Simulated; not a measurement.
Computed with an electronic-structure code, DFT PBE, scalar-relativistic, plane waves, PAW. All cells share a 420 eV cutoff and Γ-centred k meshes spaced about 0.3 Å⁻¹ or finer (0.25 for metals, 2π included). No spin polarisation.

Temperature and zero-point effects are left out.

Two relaxed structures of HfSi3W:

A. Space group P3m1 (No. 156), trigonal, a = 3.750 Å, c = 6.996 Å. Hf has 7 Si at 2.64–2.84 Å and 3 W at 3.44 Å; around Si on its first site lie 3 W at 2.46 Å and 3 Hf at 2.64 Å; Si on its second site is surrounded by 3 Si at 2.45 Å, 3 W at 2.62 Å and 1 Hf at 2.84 Å; Si on its third site has 3 Si at 2.45 Å, 1 W at 2.63 Å and 3 Hf at 2.75 Å; W has 3 Si at 2.46 Å, 4 Si at 2.62–2.63 Å and 3 Hf at 3.44 Å.

B. Space group I-4m2 (No. 119), tetragonal, a = 3.681 Å, c = 11.475 Å. Around Hf lie 8 Si at 2.85 Å, 4 Si at 3.41 Å and 4 W at 3.41 Å; Si on a site of symmetry 2mm has 1 Si at 2.30 Å, 2 Si at 2.52 Å, 2 W at 2.52 Å and 4 Hf at 2.85 Å; around Si on a site of symmetry -4m2 lie 4 Si at 2.52 Å and 4 W at 2.60 Å; W has 8 Si at 2.52–2.60 Å and 4 Hf at 3.41 Å.

Task: Which is lower in energy, and by how much?

Result: B is lower, by 41 meV/atom. A has space group P3m1 (No. 156), 17.0 Å³/atom and no gap on its mesh; B has space group I-4m2 (No. 119), 15.5 Å³/atom and no gap. Counting Si atoms around Hf and W (those within 1.25 times the shortest such distance or 1.15 times the sum of covalent radii; a plus sign parts nearer from farther groups), A has Hf 7, W 7 and B has Hf 8+4, W 8. A holds Si–Si nets (shortest 2.45 Å); B holds Si–Si bonds in all directions (shortest 2.30 Å). The denser one is the lower, and pressure would at first widen the difference. Both come from trial cells of a structure search, whose lowest cell (I4mm, 15.3 Å³/atom) lies 94 meV/atom below the lower of the two.

Spin–orbit coupling, which can matter for Hf and W, is left out. Cells relaxed within their symmetry can be saddle points. Some structure types and database cells were kept out of the candidates from the start, so a known form may be missing.

Cost: 3 of the runs behind this (PBE cell relaxation; inputs of 5 atoms) took 1.8 to 3.8 min of wall time each, on one thread of Intel Xeon Platinum 8259CL (Skylake/Cascade Lake). Launch command: `dft run input.yaml --threads 1 --pin off --max-ram 2560MiB --backend cpu --events-out ev --progress --plain --runs-dir out`. The hosts were shared with other jobs. The program was a development build.
